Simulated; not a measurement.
# AlPt₂: short dynamics, then relaxation

A packing of 24 atoms, thrown in at random and pushed apart as soft spheres with like charges further apart (8 Al, 16 Pt) went through Langevin stages in a fixed cell of 16.94 Å³/atom, at one k point, without spin and with a Fermi–Dirac width of kT (0.05 eV at least). Level of theory: DFT PBE, scalar-relativistic, plane waves, PAW.

```tsv
thermostat (K)	duration (fs)	friction (1/fs)	cutoff (eV)	mean T (K)	mean P (GPa)	mean square displacement (Å²)
2350	72	0.030	320	2103	3.6	0.11
2350	75	0.005	420	2253	5.7	0.23
1690	72	0.005	420	2081	2.2	0.24
940	63	0.015	420	1038	1.7	0.07
300	51	0.015	420	697	-1.3	0.05
```

Means run over the second half of a stage; pressure includes the kinetic part; displacements count from the stage's start, the atoms' common shift taken off. In so short a run the atoms moved about a bond length or less in the hot stages, so this is an annealed packing, not a quenched equilibrium liquid.

Cell and atoms were then relaxed on coarser meshes and computed once more: Cutoff 420 eV; k points 3×3×4 on the computed 24-atom cell (Γ-centred); Gaussian smearing, width 0.10 eV; no spin polarisation.

Problem. What structure is left?

Solution. One draw of many: 15.83 Å³/atom with no gap on the mesh, 0.62 eV/atom below the elements' standard states (static lattices, no corrections for gases) (a random packing after short dynamics, relaxed).

Counting as bonded all pairs within 1.3 times the summed covalent radii:

| atom → neighbour | mean count | mean length (Å) | spread (Å) |
| --- | --- | --- | --- |
| Al → Al | 1.75 | 2.99 | 0.14 |
| Al → Pt | 8.12 | 2.69 | 0.20 |
| Pt → Al | 4.06 | 2.69 | 0.20 |
| Pt → Pt | 7.25 | 2.89 | 0.17 |

Angles between all pairs of such bonds at an atom (mean ± spread): 98 ± 33° at Al, 97 ± 34° at Pt.

```
CELL_PARAMETERS angstrom
7.54452 0.88542 -0.11187
0.94806 7.15919 -0.67869
-0.12556 -0.63621 7.20364
ATOMIC_POSITIONS crystal
Al 0.84112 0.34741 0.26134
Al 0.22038 0.10410 0.15071
Al 0.01729 0.68825 0.09352
Al 0.45086 0.39313 0.63756
Al 0.85588 0.66821 0.60886
Al 0.45477 0.83021 0.76438
Al 0.03927 0.02915 0.69751
Al 0.18982 0.68848 0.43180
Pt 0.98415 0.32715 0.96099
Pt 0.58122 0.16496 0.29396
Pt 0.79619 0.34318 0.61761
Pt 0.34624 0.96519 0.45624
Pt 0.37984 0.75863 0.08488
Pt 0.17171 0.67645 0.77274
Pt 0.31605 0.17904 0.80954
Pt 0.53322 0.55928 0.38625
Pt 0.73192 0.78165 0.29541
Pt 0.12886 0.36200 0.48399
Pt 0.71834 0.64835 0.91928
Pt 0.66674 0.01982 0.63527
Pt 0.98323 0.00211 0.34409
Pt 0.85578 0.98240 0.96659
Pt 0.60154 0.33159 0.96454
Pt 0.28117 0.42535 0.15629
```

The final mesh leaves forces up to 0.44 eV/Å and stresses up to 0.2 GPa: the relaxation ran on a coarser mesh, so the cell's shape, its bonds and its energy belong partly to that mesh.

The relaxation stopped before its thresholds.

The k mesh is coarse. Spin-orbit coupling is left out, which matters for the bands of heavy elements.

Cost: 6 runs of about 54 core-minutes in all (earlier runs that led there not counted), on AMD EPYC (Zen 3) (shared hosts).